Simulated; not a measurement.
Level of theory: DFT PBE, scalar-relativistic, plane waves, PAW. All cells share a 420 eV cutoff and Γ-centred k meshes spaced at most about 0.3 Å⁻¹ (about 0.25 or finer for metals, 2π included). No spin polarisation.

All energies are static (0 K, no zero-point motion).

Compare these two cells of Be4Os, each relaxed at this level.

A.

```yaml
crystal:
  lattice:
    - [-2.82772, 2.82772, 1.79394]
    - [2.82772, -2.82772, 1.79394]
    - [2.82772, 2.82772, -1.79394]
  atoms:
    - { symbol: Be, position: [0.19686, 0.19686, 0.39373] }
    - { symbol: Be, position: [0.80314, 0.80314, 0.60627] }
    - { symbol: Be, position: [0.19686, 0.80314, 0.00000] }
    - { symbol: Be, position: [0.80314, 0.19686, 0.00000] }
    - { symbol: Os, position: [0.50000, 0.50000, 0.00000] }
```

B.

```yaml
crystal:
  lattice:
    - [-2.78245, 2.78245, 1.54629]
    - [2.78245, -2.78245, 1.54629]
    - [2.78245, 2.78245, -1.54629]
  atoms:
    - { symbol: Be, position: [0.20472, 0.38998, 0.59470] }
    - { symbol: Be, position: [0.61002, 0.20472, 0.81474] }
    - { symbol: Be, position: [0.38998, 0.79528, 0.18526] }
    - { symbol: Be, position: [0.79528, 0.61002, 0.40530] }
    - { symbol: Os, position: [0.00000, 0.00000, 0.00000] }
```

**Question.** Which form is favoured at zero pressure, and by what margin per atom?

**Answer.** B is lower, by 291 meV/atom. A has space group I4/mmm (No. 139), 11.5 Å³/atom and no gap on its mesh; B has Be and Os ordered on fcc sites, space group I4/m (No. 87), 9.6 Å³/atom and no gap. Counting all near atoms (those within 1.25 times the shortest distance at each site; a plus sign parts nearer from farther groups), A has Be 2+5, Os 12 and B has Be 12, Os 12. The denser one is the lower, and pressure would at first widen the difference. Origin: A, invented; B, invented, then shaken at random and relaxed again. Checks on B: no imaginary mode at Γ (other wave vectors untested).

These runs have no spin–orbit coupling, which can matter for Os. Cells relaxed within their symmetry can be saddle points.
